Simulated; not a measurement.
All numbers below come from DFT PBE, scalar-relativistic, plane waves, PAW. Cutoff 420 eV, Γ-centred meshes of about 0.25 Å⁻¹ or finer for metals and 0.3 Å⁻¹ for insulators (2π included), Gaussian smearing. No spin polarisation.

These relaxed cells of Lu3AlN4 all derive from the rock-salt structure, more or less distorted, and differ in how Lu and Al are arranged on its sites.

Cell 1.

Space group Pmm2 (No. 25). a = 3.245 Å, b = 6.476 Å, c = 4.783 Å, α = 90.00°, β = 90.00°, γ = 90.00°
```csv
atom,site,symmetry,x,y,z
Lu,1b,mm2,0.0000,0.5000,0.7426
Lu,2h,m..,0.5000,0.2426,0.2413
Al,1a,mm2,0.0000,0.0000,0.7075
N,1a,mm2,0.0000,0.0000,0.2994
N,1b,mm2,0.0000,0.5000,0.2550
N,2h,m..,0.5000,0.2287,0.7565
```

Cell 2.

Space group I4/mmm (No. 139). a = 4.685 Å, b = 4.685 Å, c = 9.128 Å, α = 90.00°, β = 90.00°, γ = 90.00°
| atom | site | symmetry | x | y | z |
| --- | --- | --- | --- | --- | --- |
| Lu | 2b | 4/mmm | 0.5000 | 0.5000 | 0.0000 |
| Lu | 4d | -4m2 | 0.5000 | 0.0000 | 0.2500 |
| Al | 2a | 4/mmm | 0.0000 | 0.0000 | 0.0000 |
| N | 4c | mmm. | 0.5000 | 0.0000 | 0.0000 |
| N | 4e | 4mm | 0.5000 | 0.5000 | 0.2668 |

Cell 3.

Space group R-3m:H (No. 166). a = 3.274 Å, b = 3.274 Å, c = 31.742 Å, α = 90.00°, β = 90.00°, γ = 120.00°
```json
{"atom": "Lu", "site": "3b", "symmetry": "-3m", "x": "0.6667", "y": "0.3333", "z": "0.8333"}
{"atom": "Lu", "site": "6c", "symmetry": "3m", "x": "0.0000", "y": "0.0000", "z": "0.7455"}
{"atom": "Al", "site": "3a", "symmetry": "-3m", "x": "0.0000", "y": "0.0000", "z": "0.0000"}
{"atom": "N", "site": "6c", "symmetry": "3m", "x": "0.0000", "y": "0.0000", "z": "0.8772"}
{"atom": "N", "site": "6c", "symmetry": "3m", "x": "0.6667", "y": "0.3333", "z": "0.7020"}
```

Cell 4.

Space group P4/mmm (No. 123). a = 3.310 Å, b = 3.310 Å, c = 9.167 Å, α = 90.00°, β = 90.00°, γ = 90.00°
| atom | site | symmetry | x | y | z |
| --- | --- | --- | --- | --- | --- |
| Lu | 2h | 4mm | 0.5000 | 0.5000 | 0.2368 |
| Lu | 1b | 4/mmm | 0.0000 | 0.0000 | 0.5000 |
| Al | 1a | 4/mmm | 0.0000 | 0.0000 | 0.0000 |
| N | 2g | 4mm | 0.0000 | 0.0000 | 0.7696 |
| N | 1c | 4/mmm | 0.5000 | 0.5000 | 0.0000 |
| N | 1d | 4/mmm | 0.5000 | 0.5000 | 0.5000 |

Question: Rank the orderings by energy per atom.

Answer: Cell 3 (R-3m) is lowest; cell 1 (Pmm2) lies 36 meV/atom higher, cell 4 (P4/mmm) lies 53 meV/atom higher and cell 2 (I4/mmm) lies 71 meV/atom higher. Cell 3, 12.3 Å³/atom, gap 0.20 eV on its mesh: around Lu on a site of symmetry -3m lie 6 N at 2.35 Å; Lu on a site of symmetry 3m is surrounded by 6 N at 2.34–2.35 Å and 3 Al at 3.14 Å; Al has 6 N at 2.20 Å and 6 Lu at 3.14 Å; around N on its first site lie 6 Lu at 2.35 Å; 1 more site not described. Cell 1, 12.6 Å³/atom, gap 0.38 eV on its mesh: Lu on a site of symmetry mm2 is surrounded by 6 N at 2.33–2.45 Å, 2 Al at 3.24 Å and 10 Lu at 3.25–3.34 Å; Lu on a site of symmetry m is surrounded by 5 N at 2.28–2.33 Å, 1 N at 2.47 Å, 3 Lu at 3.14–3.25 Å and 2 Al at 3.17 Å; Al is surrounded by 1 N at 1.95 Å, 4 N at 2.21 Å, 1 N at 2.83 Å, 10 Lu at 3.17–3.41 Å and 2 Al at 3.25 Å; N on a site of symmetry mm2 has 1 Al at 1.95 Å and 4 Lu at 2.28 Å; 2 more sites not described. Cell 4, 12.6 Å³/atom, gap 0.09 eV on its mesh: Lu on a site of symmetry 4mm is surrounded by 1 N at 2.17 Å, 5 N at 2.34–2.41 Å and 4 Al at 3.19 Å; Lu on a site of symmetry 4/mmm is surrounded by 6 N at 2.34–2.47 Å; around Al lie 2 N at 2.11 Å, 4 N at 2.34 Å and 8 Lu at 3.19 Å; around N on a site of symmetry 4mm lie 1 Al at 2.11 Å and 5 Lu at 2.34–2.47 Å; 2 more sites not described. Cell 2, 12.5 Å³/atom, gap 0.34 eV on its mesh: Lu on a site of symmetry 4/mmm is surrounded by 6 N at 2.34–2.44 Å, 8 Lu at 3.27 Å and 4 Al at 3.31 Å; around Lu on a site of symmetry -4m2 lie 6 N at 2.28–2.35 Å, 4 Al at 3.27 Å and 8 Lu at 3.27–3.31 Å; Al is surrounded by 2 N at 2.13 Å, 4 N at 2.34 Å and 12 Lu at 3.27–3.31 Å; around N on a site of symmetry mmm lie 4 Lu at 2.28–2.34 Å and 2 Al at 2.34 Å; 1 more site not described.

Kohn–Sham gaps at this level usually fall short of measured ones. Small gaps are read on the mesh alone, and bands can cross between its points. With atoms moved at random, cell 1 came back. Cell 2, cell 3 and cell 4 had no clear such test and can be saddle points. Other orderings may lie lower. Some candidate types were left out of the draw beforehand, so a known form may be missing.

Cost: 4 of the runs behind this (PBE cell relaxation; inputs of 8 atoms) took 2 to 7.6 min of wall time each, on one thread of AMD EPYC 7R43 (Zen 3). Launch command: `dft run input.yaml --threads 1 --pin off --max-ram 2560MiB --backend cpu --events-out ev --progress --plain --runs-dir out`. The hosts were shared with other jobs. The program was a development build.
